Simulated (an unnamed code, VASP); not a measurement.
## Two plane-wave programs on As

```
CELL_PARAMETERS angstrom
0.00000 2.87445 2.87445
2.87445 0.00000 2.87445
2.87445 2.87445 0.00000
ATOMIC_POSITIONS crystal
As 0.87500 0.87500 0.87500
As 0.12500 0.12500 0.12500
```

Alike in both runs: task relaxation of cell and atoms; functional PBE; k mesh 13 × 13 × 13; occupations fermi-dirac, width 0.08 eV; no spin polarisation.

|  | VASP | unnamed code |
| --- | --- | --- |
| version | VASP 6.6.1 | unnamed code |
| potentials or method | VASP PAW PBE potentials, release 64 (As) | PAW with the unnamed code's default frozen-core files, scalar-relativistic |
| plane-wave cutoff (eV) | 600 | 420 |
| valence electrons in the cell | 10 | 30 |

```tsv
	VASP	unnamed code	unnamed code less VASP
relaxed volume (Å³/atom)	28.54	28.48	-0.063
relaxed cell length with the largest relative difference (Å)	4.322	4.319	-0.0032
energy change over the relaxation (meV/atom)	-158	-152	+6.0
```

The two sets of potentials don't hold the same shells in valence.

Caveats: the volume moved by over 15 % (VASP).

Run times:

|  | VASP | unnamed code |
| --- | --- | --- |
| wall time | not given | 12 s |
| run on | 1 core | 1 thread |
| processor | AMD EPYC 7R13 (Zen 3) | Intel Xeon 6975P-C (Granite Rapids) |
| launch command | `mpirun -np 1 vasp_std > vasp.out` | `dft run input.yaml --threads 1 --pin off --max-ram 2048MiB --backend cpu --events-out ev --progress --plain --runs-dir out` |

Each time is that of a single run on a shared host, so it is rough. The unnamed code's time covers its whole relaxation, of 7 steps. The unnamed code was a development build. These times show the scale of the cost.
